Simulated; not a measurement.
Method: DFT PBE, scalar-relativistic, plane waves, PAW. Settings: cutoff 420 eV, Γ-centred meshes spaced at most about 0.3 Å⁻¹, and about 0.25 Å⁻¹ or finer for metals (2π included), Gaussian smearing. No spin polarisation in the final relaxations.

Temperature and zero-point effects are left out.

Two forms of Li₃Sb were relaxed alike.

A.

```
Li Sb
1.0
     5.43947    0.00000    0.00000
     0.00000    5.43947    0.00000
     0.00000    0.00000    3.19850
Li Sb
3 1
Cartesian
  0.0000 2.7197 1.5993
  2.7197 0.0000 1.5993
  2.7197 2.7197 1.5993
  0.0000 0.0000 1.5993
```

B.

```
Li Sb
1.0
    -2.75761    2.75761    2.75761
     2.75761   -2.75761    2.75761
     2.75761    2.75761   -2.75761
Li Sb
3 1
Direct
  0.00000 0.50000 0.50000
  0.50000 0.00000 0.50000
  0.50000 0.50000 0.00000
  0.00000 0.00000 0.00000
```

**Question.** Which arrangement of the elements on these sites is preferred, and by what margin?

**Answer.** B is lower, by 256 meV/atom. The two share one framework of sites and differ in which element sits where. A has space group P4/mmm (No. 123), 23.7 Å³/atom and no gap on its mesh; B has space group Im-3m (No. 229), 21.0 Å³/atom and a gap of 0.86 eV. Counting Li atoms around Sb (those within 1.25 times the shortest such distance or 1.15 times the sum of covalent radii), A has Sb 4 and B has Sb 6. The denser one is the lower, and pressure would at first widen the difference. Both come from invented guesses. A third cell relaxed alike, in P6/mmm, lies 183 meV/atom below the lower of the two. The part of the Crystallography Open Database at hand lists Li3Sb in space groups No. 194, 225; no cell shown has one of them.

Spin–orbit coupling, which can matter for Sb, is left out. Kohn–Sham gaps at this level usually fall short of measured ones. The missing spin–orbit coupling can work the other way here. Cells relaxed within their symmetry can be saddle points.

Run times: 3 of the runs behind this (PBE cell relaxation; inputs of 4 atoms) took 3.9 to 21 s of wall time each, on one thread of AMD EPYC 9R14 (Zen 4). Launch command: `dft run input.yaml --threads 1 --pin off --max-ram 2560MiB --backend cpu --events-out ev --progress --plain --runs-dir out`. The hosts were shared with other jobs. The program was a development build.
